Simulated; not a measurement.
All numbers below come from DFT PBE, scalar-relativistic, plane waves, PAW. All cells share a 420 eV cutoff and Γ-centred k meshes spaced at most about 0.3 Å⁻¹ (about 0.25 or finer for metals, 2π included). No spin polarisation.

Each guess is relaxed in cell and atoms at zero pressure, on a coarse mesh first where it starts far from rest and then on a converged one. The steps can't lower the symmetry of the start, but it can rise. Energies are static (0 K, no zero-point motion).

Two unrelaxed guesses for LiAl4O:

A.

```xyz
6
Lattice="2.4954 -4.1954 0.0000 2.4954 4.1954 0.0000 0.0000 0.0000 4.0244" Properties=species:S:1:pos:R:3 pbc="T T T"
Li    0.0000    0.0000    2.0122
Al    2.4954    2.7829    0.0000
Al    2.4954   -2.7829    0.0000
Al    1.2477    2.0977    2.0122
Al    1.2477   -2.0977    2.0122
O     2.4954    0.0000    0.0000
```

B.

```xyz
6
Lattice="3.3780 -3.5132 0.0000 3.3780 3.5132 0.0000 0.0000 0.0000 3.2275" Properties=species:S:1:pos:R:3 pbc="T T T"
Li    0.0000    0.0000    1.6137
Al    5.3744    0.0000    0.0000
Al    3.3780   -1.3690    1.6137
Al    1.3816    0.0000    0.0000
Al    3.3780    1.3690    1.6137
O     3.3780    0.0000    0.0000
```

Question: Which guess leads to the lower structure, and by how much?

Answer: A ends lower, by 290 meV/atom. A: Cmmm at 14.0 Å³/atom → Cmmm at 20.6 Å³/atom; B: Cmmm at 12.8 Å³/atom → Cmmm at 17.7 Å³/atom. Counting Al or Li atoms around O (for each partner element, those within 1.25 times its shortest distance or 1.15 times the sum of covalent radii, where it is the nearest in units of that sum or under 1.3), the end of A and the end of B both have O 2. End of A. Conventional cell: a = 5.143 Å, b = 11.337 Å, c = 4.233 Å. Li is surrounded by 4 Al at 3.11 Å, 4 O at 3.33 Å and 8 Al at 3.75 Å; Al on a site of symmetry m2m is surrounded by 1 O at 1.73 Å, 4 Al at 2.71 Å, 3 Al at 3.39–3.46 Å and 4 Li at 3.75 Å; around O lie 2 Al at 1.73 Å and 4 Li at 3.33 Å; 1 more site not described. End of B. Conventional cell: a = 6.001 Å, b = 7.404 Å, c = 4.772 Å. Li is surrounded by 2 Al at 2.40 Å and 4 Al at 2.70 Å; Al on a site of symmetry 2mm is surrounded by 1 O at 1.74 Å, 1 Al at 2.53 Å and 2 Li at 2.70 Å; O has 2 Al at 1.74 Å and 4 Al at 2.72 Å; 1 more site not described.

Ends held by symmetry can be saddle points. Neither end is the lowest form computed: that has space group P3m1 (No. 156) and lies 217 meV/atom below the better end. Some structure types and database cells were kept out of the candidates from the start, so a known form may be missing.
